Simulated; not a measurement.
These are results of DFT PBE, scalar-relativistic, plane waves, PAW, and for the lanthanide a 4f-in-core norm-conserving potential, in the program, not measurements. All cells share a 690 eV cutoff and Γ-centred k meshes spaced at most about 0.3 Å⁻¹ (about 0.25 or finer for metals, 2π included). No spin polarisation.

Temperature and zero-point effects are left out.

Two forms of Li2Sm were relaxed alike.

A. Space group P6_3/mmc (No. 194), hexagonal, a = 5.375 Å, c = 6.081 Å. Li on a site of symmetry -3m has 2 Li at 3.04 Å, 6 Li at 3.46 Å and 6 Sm at 3.46 Å; Li on a site of symmetry -6m2 has 5 Sm at 3.04–3.10 Å and 6 Li at 3.46 Å; Sm has 5 Li at 3.04–3.10 Å, 6 Li at 3.46 Å and 6 Sm at 4.34 Å.

B. Space group P-3m1 (No. 164), trigonal, a = 3.375 Å, c = 7.931 Å. Li has 3 Li at 3.10 Å, 6 Li at 3.38 Å and 3 Sm at 3.38 Å; around Sm lie 6 Sm at 3.38 Å and 6 Li at 3.38 Å.

Task: Which would you expect to be lower, and how large is the difference?

Result: B is lower, by 141 meV/atom. A has the Ni2In type, space group P6_3/mmc (No. 194), 25.4 Å³/atom and no gap on its mesh; B has Li and Sm ordered on fcc sites, space group P-3m1 (No. 164), 26.1 Å³/atom and no gap. Counting all near atoms (those within 1.25 times the shortest distance at each site; a plus sign parts nearer from farther groups; a slash parts the counts of unlike sites), A has Li 5+6/2+12, Sm 5+6 and B has Li 12, Sm 12. Even the lower one lies +0.11 eV/atom against the reference forms of the elements (uncorrected), so neither is stable at this level. Both come from invented guesses.

Cells relaxed within their symmetry can be saddle points.

The lanthanide is trivalent by construction, without f bands, f moments or other valences.
